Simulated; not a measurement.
What a change of settings does to a run on TlCl$_{3}$

The cell was built from the ReO3 type and relaxed in the same program; it needn't be a known or the stable phase. The listed cell was then made from it by scaling, straining or moving an atom.

First run: DFT, PBE, all-electron LAPW, scalar-relativistic.

Command: `dft run input.yaml --threads 1 --pin off --max-ram 3072MiB --backend cpu --events-out ev --progress --plain --runs-dir out` The run took 3 min on 1 thread of Arm Neoverse N1, with other jobs on the host, peak memory 0.86 GiB.

```yaml
crystal:
  lattice:
    - [5.3195135892, 0.0, 0.0]
    - [0.0, 5.3195135892, 0.0]
    - [0.0, 0.0, 5.200274496]
  atoms:
    - { symbol: Tl, position: [0.0, 0.0, 0.0] }
    - { symbol: Cl, position: [0.5, 0.0, 0.0] }
    - { symbol: Cl, position: [0.0, 0.5, 0.0] }
    - { symbol: Cl, position: [0.0, 0.0, 0.5] }
kpoints:
  mp_grid: { grid: [8, 8, 8] }
scf:
  occupations: { method: fermi_dirac, width: 0.05 }
hamiltonian:
  xc: pbe
  pseudopotentials: { kind: all_electron, lapw: { basis_error: 0.001 } }
output:
  forces: true
  stress: true
  eigenvalues: true
```

Result: converged; pressure 0.03 GPa; no gap on the k mesh; 8 SCF iterations.

No spin–orbit coupling, which matters for the heavy atoms here.

The input is then changed:

```diff
@@ -10,7 +10,7 @@
     - { symbol: Cl, position: [0.0, 0.0, 0.5] }
 kpoints:
-  mp_grid: { grid: [8, 8, 8] }
+  mp_grid: { grid: [8, 8, 8], shift: [0.5, 0.5, 0.5] }
 scf:
-  occupations: { method: fermi_dirac, width: 0.05 }
+  occupations: { method: fermi_dirac, width: 0.15 }
 hamiltonian:
   xc: pbe
```

(1) Predict the outcome of the changed run.

## Answers

(1) It converged; energy at zero smearing -0.9 meV/atom from the first run; pressure 0.28 GPa; no gap on the k mesh; 9 SCF iterations.
